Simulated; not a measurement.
Method: PBE+U (U_eff = 6 eV on X's open shell), scalar-relativistic; collinear spin; PAW, 420 eV, 4×4×4 k-mesh, Gaussian smearing of 0.05 eV; PAW files: the program's generated set soft_2.

A compound XBr3 has these computed properties.

- Space group: Pm-3m (No. 221)
- Conventional cell: a = 5.662 Å, b = 5.662 Å, c = 5.662 Å, α = 90.00°, β = 90.00°, γ = 90.00°
- Volume: 45.37 Å³/atom
- Band gap: 2.92 eV
- Smallest direct gap: 3.33 eV (over both spins)
- Magnetic state: ferromagnetic
- Site spin moments: X 6.99 μB
- Spin moment of the cell: 7.00 μB
- Bader charges: X 1.98; Br -0.66 e
- f electrons (orthogonalised atomic orbitals): X 7.05
- Bulk modulus (Birch–Murnaghan): 28 GPa
- Pressure derivative B0′: 4.5
- Shear modulus (Hill): 13.0 GPa
- Young's modulus: 34 GPa
- Poisson's ratio: 0.30
- Elastically stable: yes

Sites: X on 1a, Br on 3d.

Question: Which element is X?
A. Gd
B. Tb
C. Eu
D. Sm

Answer: A. X is Gd, so the compound is GdBr3.

The start was a prototype's sites filled with these elements. The Crystallography Open Database lists the compound in space group C2/m, so this is a trial structure. The ideal cubic cell shuts out tilts of the octahedra, which such structures often take.

Spin–orbit coupling, which matters for such heavy elements, is left out. The run wasn't fully tested for a lower electronic state. The program warned that the potential is rough where the density is thin (voids or gaps), so long spacings are poorly fixed. Site moments are of spin, integrated over atomic spheres. The moments were started parallel, and the real magnetic order may be another.

Cost: 9 of the runs behind this (inputs of 4 atoms) needed 6.6 to 35 s of wall time each (median 7.6 s), on 2 threads of Arm Neoverse V2. Among them: PBE+U single point (7 runs), 6.6 to 9.3 s each; PBE+U elastic-constant run, 29 s. Launch command: `dft run input.yaml --threads 2 --pin off --max-ram 2662MiB --backend cpu --events-out ev --progress --plain --runs-dir out`. Each time covers all that its run computed. The hosts were shared, and the program was a development build.
